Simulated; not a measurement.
Level of theory: DFT PBE, scalar-relativistic, plane waves, PAW. Cutoff 420 eV, Γ-centred meshes of about 0.25 Å⁻¹ or finer for metals and 0.3 Å⁻¹ for insulators (2π included), Gaussian smearing. No spin polarisation.

All energies are static (0 K, no zero-point motion).

Compare these two cells of Na3LaO3, each relaxed at this level.

A.

```cif
data_structure
_symmetry_space_group_name_H-M 'P1'
_symmetry_Int_Tables_number 1
_cell_length_a 4.1756
_cell_length_b 5.6373
_cell_length_c 6.4126
_cell_angle_alpha 111.499
_cell_angle_beta 105.658
_cell_angle_gamma 96.416
_cell_volume 131.44
loop_
_atom_site_label
_atom_site_type_symbol
_atom_site_symmetry_multiplicity
_atom_site_Wyckoff_symbol
_atom_site_fract_x
_atom_site_fract_y
_atom_site_fract_z
_atom_site_occupancy
Na1 Na 1 a 0.89457 0.47616 0.16694 1
Na2 Na 1 a 0.19291 0.24180 0.82994 1
Na3 Na 1 a 0.66863 0.01999 0.22978 1
La1 La 1 a 0.57570 0.64356 0.60616 1
O1 O 1 a 0.02523 0.42246 0.54745 1
O2 O 1 a 0.45227 0.64368 0.24367 1
O3 O 1 a 0.68488 0.05815 0.87605 1
```

B.

```cif
data_structure
_symmetry_space_group_name_H-M 'Pm-3m'
_symmetry_Int_Tables_number 221
_cell_length_a 4.8972
_cell_length_b 4.8972
_cell_length_c 4.8972
_cell_angle_alpha 90.000
_cell_angle_beta 90.000
_cell_angle_gamma 90.000
_cell_volume 117.45
loop_
_atom_site_label
_atom_site_type_symbol
_atom_site_symmetry_multiplicity
_atom_site_Wyckoff_symbol
_atom_site_fract_x
_atom_site_fract_y
_atom_site_fract_z
_atom_site_occupancy
Na1 Na 3 d 0.00000 0.50000 0.00000 1
La1 La 1 b 0.50000 0.50000 0.50000 1
O1 O 3 c 0.50000 0.00000 0.50000 1
```

Problem. Which would you expect to be lower, and how large is the difference?

Solution. B is lower, by 88 meV/atom. A has space group P1 (No. 1), 18.8 Å³/atom and a gap of 2.15 eV on its mesh; B has space group Pm-3m (No. 221), 16.8 Å³/atom and a gap of 1.02 eV. Counting O atoms around La and Na (those within 1.25 times the shortest such distance or 1.15 times the sum of covalent radii; a plus sign parts nearer from farther groups; a slash parts the counts of unlike sites), A has Na 3/3+1/4, La 4 and B has Na 4, La 6. The denser one is the lower, and pressure would at first widen the difference. Both come from trial cells of a structure search.

Kohn–Sham gaps at this level usually fall short of measured ones. With atoms moved at random, A and B came back.

Wall times, where recorded: PBE cell relaxation (2 runs, 7 atoms), 34 s to 8.2 min each on one thread; PBE phonon run, 5.8 min on 3 threads. They ran on Intel Xeon at 2.7 GHz. Launch command of the longest: `dft run input.yaml --threads 1 --pin off --max-ram 2560MiB --backend cpu --events-out ev --progress --plain --runs-dir out`. This isn't a like-for-like benchmark. The hosts were shared, and the program was a development build.
